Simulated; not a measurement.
An input:

```yaml
crystal:
  lattice:
    - [-2.9183853751, 2.9183853751, 2.9183853751]
    - [2.9183853751, -2.9183853751, 2.9183853751]
    - [2.9183853751, 2.9183853751, -2.9183853751]
  atoms:
    - { symbol: Rb, position: [0.0, 0.0, 0.0] }
hamiltonian:
  xc: revpbe
  pseudopotentials:
    kind: paw
    paw:
      Rb: "pseudopotentials/Rb.paw"
basis:
  ecutwfc: 420
  fft_grid_basis: typed
kpoints:
  mp_grid: { grid: [13, 13, 13], shift: [0, 0, 0] }
magnetization:
  spin_polarized: false
scf:
  occupations: { method: fermi_dirac, width: 0.1 }
```

Output

```
Engine: dft, aarch64-unknown-linux-gnu
Pseudopotentials: kind: paw
Pseudopotential: Rb, paw, valence charge 9, recommended cutoff 420 eV (normal) 
Functional definition: revPBE
  parameter kappa = 1.245
  parameter beta = 0.06672455060314922
  exchange = pbe_x(kappa = kappa, mu = beta*pi^2/3)
  correlation = pbe_c(beta = beta)
Crystal: 1 atoms, lattice volume = 99.423 Å³
Basis set: ecut = 420 eV, 1961 PW (Γ)
Bands: 9, of which v1, the nominal top of the filled ones, is band 5 counted from 1 (4 counted from 0)
Symmetry: 48 space group operations
Space group: Im-3m (ITA 229), of the structure as read, at distance tolerance 4.6e-5 Å
k-points: 84 of 2197
Non-local potential: Rb, projectors of the file, l = 0: 3, l = 1: 2, l = 2: 2
PAW form: soft (Blöchl's): semilocal exchange-correlation on the pseudo side does not see the compensation charge
PAW frozen core: Rb, regenerated for the run's functional, and the local potential with it (the file was generated under x = pbe(κ = 0.804, μ = 0.2195149727645171), c = pbe(β = 0.06672455060314922))
PAW one-centre angular grid: Rb, 110 points (default); XC on 64 Gauss nodes
Initial density: superposition of atomic densities (neutral atoms: chi_scale 0, normalization atom), corrected by the library's trained network
Initial wavefunctions: pseudopotential atomic-orbital guess
Functional: x = revpbe(κ = 1.245, μ = 0.2195149727645171), c = pbe(β = 0.06672455060314922)
SCF iter   1: F=—  HF=-3272.209191 eV  |F-HF|=—  |Δ(HF+E_count)|=         —  Δρ=7.77e-4  dr2=3.52e-4  ethr=1.77e-3  ⟨swp⟩=7.9  Hψ=6429  notcnv=0
SCF iter   2: F=—  HF=-3272.210284 eV  |F-HF|=—  |Δ(HF+E_count)|=   1.09e-3  Δρ=5.19e-4  dr2=1.62e-4  ethr=3.91e-6  ⟨swp⟩=2.6  Hψ=1889  notcnv=0
SCF iter   3: F=—  HF=-3272.210450 eV  |F-HF|=—  |Δ(HF+E_count)|=   1.67e-4  Δρ=1.18e-4  dr2=4.05e-6  ethr=1.80e-6  ⟨swp⟩=2.9  Hψ=1170  notcnv=0
SCF iter   4: F=—  HF=-3272.210452 eV  |F-HF|=—  |Δ(HF+E_count)|=   1.93e-6  Δρ=4.24e-5  dr2=8.50e-7  ethr=4.49e-8  ⟨swp⟩=1.5  Hψ=801  notcnv=0
SCF iter   5: F=—  HF=-3272.210454 eV  |F-HF|=—  |Δ(HF+E_count)|=   1.96e-6  Δρ=9.16e-6  dr2=1.28e-7  ethr=9.44e-9  ⟨swp⟩=2.7  Hψ=1137  notcnv=0
SCF iter   6: F=-3272.210454 eV  HF=-3272.210454 eV  |F-HF|=1.50e-9  |Δ(HF+E_count)|=   9.64e-8  Δρ=5.58e-6  dr2=2.88e-8  ethr=1.11e-9  ⟨swp⟩=2.0  Hψ=1475  notcnv=0
SCF 1 converged in 6 iterations: F = -3272.210454 eV  dr2 = 2.88e-8
SCF converged after 6 iterations
Free energy (F): -3272.210454 eV
Harris-Foulkes:  -3272.210454 eV  (|F-HF|=1.50e-9)
Internal energy: -3272.179517 eV  (E = F + TS)
E sigma→0 (E₀):  -3272.194986 eV
Entropy (-TS):   -0.030938 eV (-30.938 meV/atom)
Fermi energy:    1.701443 eV
--- Per-component energies (eV) ---
  E_band       = -121.933762
  E_kinetic    = 190.778758
  E_local      = -726.199834  (includes V_loc(G=0)·N_el)
  E_nonlocal   = 172.679977
  E_hartree    = 206.216651
  E_xc         = -129.709489
  E_vxc        = -135.239827  (∫ρ·V_xc dr)
  E_paw        = -2622.281324  (= ΣΔE_a)
  E_vpaw       = -36.388274  (= ΣTr[D̂ρ^β])
  E_aug_tail   = -0.000001  (compensation charges beyond the density's cutoff)
  E_ewald      = -363.616936
  E_core_change = -0.047319  (= ΣΔE_core)
  E_smearing   = -0.030938  (= −TS)
  E_closure    = -0.000000  (closes the sum)
  Σ components = -3272.210454   (vs F -3272.210454, Δ=0.00e0)
```

Run time: the run behind this took 0.81 s on 4 threads (processor not recorded). The program was a development build.
